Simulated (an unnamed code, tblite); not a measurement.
## A script for AlP (GFN2-xTB)

These are simulated results from tblite 0.8.0, not measurements. The cell was built from a prototype and was relaxed with r2SCAN in plane waves (unnamed code). Not every such cell is a known phase. All runs are without spin polarisation.

It is hexagonal, P6_3/mmc (No. 194); a = 4.049 Å, c = 5.530 Å in the conventional setting, 19.63 Å³ an atom. Al is surrounded by 5 P at 2.34–2.77 Å; P is surrounded by 5 Al at 2.34–2.77 Å.

tblite solves periodic systems at the zone centre alone, so the script builds a cluster of 3×3×2 conventional cells (72 atoms), which folds in a coarse mesh of k points.

Input script:

```python
import json
from ase import Atoms
from ase.build import make_supercell
from ase.units import Bohr, GPa, Hartree
from tblite.interface import Calculator

atoms = Atoms(['Al', 'Al', 'P', 'P'],
              cell=[[4.048783, -0.0, -0.0], [-2.024392, 3.506349, 0.0], [0.0, 0.0, 5.53003]],
              scaled_positions=[[0.333333, 0.666667, 0.25], [0.666667, 0.333333, 0.75], [0.666667, 0.333333, 0.25], [0.333333, 0.666667, 0.75]],
              pbc=True)
cluster = make_supercell(atoms, [[3, 0, 0], [0, 3, 0], [0, 0, 2]])
calc = Calculator('GFN2-xTB', cluster.numbers, cluster.positions / Bohr, lattice=cluster.cell[:] / Bohr, periodic=cluster.pbc)
calc.set('temperature', 0.02 / Hartree)
calc.set('max-iter', 150)
res = calc.singlepoint()
levels = res.get('orbital-energies') * Hartree
nv = round(res.get('orbital-occupations').sum() / 2)
cells = len(cluster) // len(atoms)
out = {'energy_per_cell': res.get('energy') * Hartree / cells, 'homo': levels[nv - 1], 'lumo': levels[nv],
       'stress': (-res.get('virial') * Hartree / cluster.get_volume() / GPa).tolist(), 'charges': res.get('charges')[:len(atoms)].tolist(), 'electrons': 2 * nv / cells}
json.dump(out, open('results.json', 'w'))
for key, value in out.items():
    print(key, value)
```

Command: `python run.py`.

Output:

```
------------------------------------------------------------
  cycle        total energy    energy error   density error
------------------------------------------------------------
      1     -126.3686244618  -1.2733268E+02   3.9341022E-01
      2     -129.9918569412  -3.6232325E+00   2.4386712E-01
      3     -130.6178237334  -6.2596679E-01   1.3482543E-01
      4     -130.9383987355  -3.2057500E-01   6.5681528E-02
      5     -130.4637247501   4.7467399E-01   8.7864781E-02
      6     -130.8329774982  -3.6925275E-01   5.8124096E-02
      7     -131.0061863248  -1.7320883E-01   1.9059772E-02
      8     -131.0190424574  -1.2856133E-02   7.9063880E-03
      9     -131.0190758663  -3.3408888E-05   3.9408804E-03
     10     -131.0192343471  -1.5848078E-04   3.1694873E-03
     11     -131.0195182055  -2.8385842E-04   2.4001065E-03
     12     -131.0200250841  -5.0687853E-04   8.3361477E-04
     13     -131.0200725813  -4.7497208E-05   4.1913678E-04
     14     -131.0200869628  -1.4381578E-05   1.0290332E-04
     15     -131.0200878481  -8.8528731E-07   2.5423674E-05
     16     -131.0200879052  -5.7083213E-08   4.1403411E-06
------------------------------------------------------------

energy_per_cell -198.06878827418797
homo -10.11839775358413
lumo -9.211448187740668
stress [[6.005706922067974, 0.00022336672866074282, 1.7182281280573545e-07], [0.00022336672865866077, 6.0059487930980655, -9.92019176933295e-08], [1.7182281271798623e-07, -9.920191771954523e-08, -5.4514549387611835]]
charges [0.4076324652356158, 0.4076243591507789, -0.40762814624433735, -0.40762831351046835]
electrons 16.0
```

The cycle table is in hartree for the whole cluster, and the lines after it are in eV (the energy for one cell). The printed stress is in GPa and positive in compression, and the pressure is its mean diagonal.

GFN2-xTB gives a gap of 0.91 eV. On the same cell, plane-wave PBE (unnamed code, 12×12×6 k points and the special points) gives no gap (an overlap of 0.53 eV at the points read) and r2SCAN no gap (an overlap of 0.44 eV at the points read); on shared hosts these took about 4.8 and 14 core-seconds on the 4-atom cell. It shows a gap where PBE has none, though the cluster may miss the k points where PBE's bands overlap. xTB was fitted to molecules, so gaps, charges and pressures of solids can be far off, and the gap also depends on the size of the cluster.

The same script was run on cells scaled at fixed shape and fractional coordinates:

```tsv
volume (Å³/atom)	energy (meV/atom)	pressure (GPa, positive in compression)	gap (eV)
17.27	131.8	17.50	0.66
18.45	37.7	8.45	0.79
19.63	0.0	2.19	0.91
20.80	0.9	-2.21	1.01
21.98	29.2	-5.35	1.03
```

A Birch-Murnaghan fit puts the minimum at 20.16 Å³/atom, 2.7 % above the given cell, with a bulk modulus of 76.2 GPa at fixed shape.

xTB was fitted mostly to molecules, and a small cluster samples few k points, so gaps, pressures and kinks along a curve can be far from a solid's.
